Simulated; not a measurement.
A single-point calculation of HfSnO4 on the sites of monoclinic HfO2 with the program, at the level PBE0. The cell was relaxed beforehand with r2SCAN.

```yaml
crystal:
  lattice:
    - [5.2171940886, 0.0488213518, 0.4232797683]
    - [0.0487054085, 4.828598061, 0.0056888412]
    - [-0.4641450461, -0.0020514632, 5.7210725565]
  atoms:
    - { symbol: Hf, position: [0.2499999572, 0.499999684, 0.6733012516] }
    - { symbol: Sn, position: [0.7500000443, 0.9999989752, 0.8334464821] }
    - { symbol: Hf, position: [0.7500000428, 0.500000316, 0.3266987484] }
    - { symbol: Sn, position: [0.2499999557, 1.0248e-06, 0.1665535179] }
    - { symbol: O, position: [0.4248337214, 0.7731583436, 0.8921071945] }
    - { symbol: O, position: [0.5827043867, 0.2726814842, 0.6086627334] }
    - { symbol: O, position: [0.5751662786, 0.2268416564, 0.1078928055] }
    - { symbol: O, position: [0.4172956133, 0.7273185158, 0.3913372666] }
    - { symbol: O, position: [0.0827041201, 0.2726818049, 0.3913372738] }
    - { symbol: O, position: [0.9248353704, 0.7731572269, 0.1078923223] }
    - { symbol: O, position: [0.9172958799, 0.7273181951, 0.6086627262] }
    - { symbol: O, position: [0.0751646296, 0.2268427731, 0.8921076777] }
kpoints:
  mp_grid: { grid: [4, 4, 4] }
  band_path:
    path:
      - [0.0, 0.0, 0.0]
      - [3.248e-07, 0.0, -0.5]
      - [-0.4999996752, 0.0, -0.5]
      - [-0.5, 0.0, 0.0]
      - [-0.5, -0.5, -7.335e-07]
      - [-0.4999996752, -0.5, -0.5000007335]
      - [3.248e-07, -0.5, -0.5000007335]
      - [0.0, -0.5, -7.335e-07]
      - [0.130208, 0.348958, 0.0]
    npoints: 1
hamiltonian:
  xc: pbe0
scf:
  occupations: { method: fixed }
  n_extra_bands: 7
output:
  forces: true
  stress: true
  eigenvalues: true
```

Some lines of the output have been replaced by numbered gaps.
```
Warning: the atoms were moved onto the symmetric positions of the space group found under crystal.symmetry.tolerance 1.0e-5 (fractional […]
Functional definition: PBE0
Crystal: 12 atoms, lattice volume = 145.059 Å³
Basis set: ecut = 420 eV, 2837 PW (Γ)
[1]
[2]
Exchange kernel: α = 0.2500, full range, Wigner–Seitz truncation, v(0) = 15102.1796 eV·Å³, q-mesh 4×4×4
preconditioner: auto → none  [insulator: Δε(μ)=5.979 eV  ℏωp=34.3 eV]
hybrid outer 1: dexx = +9.227e-2 eV, tail = 2.52e-3 eV
hybrid outer 2: dexx = +9.706e-6 eV, tail = 7.07e-7 eV, Δε = 1.29e-2 eV, ΔF = 3.95e-3 eV/Å
hybrid outer 3: dexx = +1.110e-8 eV, tail = 5.97e-9 eV, Δε = 1.18e-4 eV, ΔF = 1.22e-4 eV/Å
NSCF: frozen V_eff on 9 k-points
Free energy (F): -48043.548923 eV
Fermi energy:    9.288673 eV
--- Forces (eV/Å), atoms counted from 1 ---
[3]
--- Stress (GPa, compression-positive) ---
       -0.652942       0.010044      -0.007341
        0.010044      -0.671728       0.000776
       -0.007341       0.000776      -0.563013
  P = ⅓ Tr σ = -0.6292 GPa (-6.292 kbar)
```

Q: What stood in the gaps? They hold the forces, the symmetry found, the band count.

A:
```
[1]
Bands: 71, of which v1, the nominal top of the filled ones, is band 64 counted from 1 (63 counted from 0)
[2]
Symmetry: 4 space group operations
Space group: P2/c (ITA 13)
[3]
  atom   1  Hf      0.00223      0.00001    -0.02753
  atom   2  Sn    -0.00054     0.00000      0.00664
  atom   3  Hf    -0.00223    -0.00001      0.02753
  atom   4  Sn      0.00054      0.00000    -0.00664
  atom   5  O       0.05670      0.12743      0.05303
  atom   6  O       0.04556    -0.03553      0.06752
  atom   7  O     -0.05670    -0.12743    -0.05303
  atom   8  O     -0.04556      0.03553    -0.06752
  atom   9  O       0.05585    -0.03549    -0.05932
  atom  10  O       0.06450      0.12746    -0.04311
  atom  11  O     -0.05585      0.03549      0.05932
  atom  12  O     -0.06450    -0.12746      0.04311
```

The PBE0 gap is indirect, 5.95 eV (k = (0.130, 0.349, 0) to Γ), below the direct gap of 5.99 eV at Γ. The gap is the least over the mesh and the extra points. The mean pressure at these positions is -0.6 GPa, compression counted positive. (The program warns that its thresholds are loose for a hybrid's stress.) The largest force is 0.15 eV/Å.

Wall time 120 s on 1 × NVIDIA H100 80GB HBM3 with 2 threads of AMD EPYC 7R13 Processor (Zen 3), on a shared host, load about 0.7 per core; peak host memory 4.2 GiB.

Spin-unpolarised throughout. Whether this structure exists isn't addressed.

No spin-orbit coupling is included; it can move band edges with weight on the heavy atoms by tenths of an eV.

The meshes of the hybrids are coarse, so their gaps aren't converged to the digits shown.
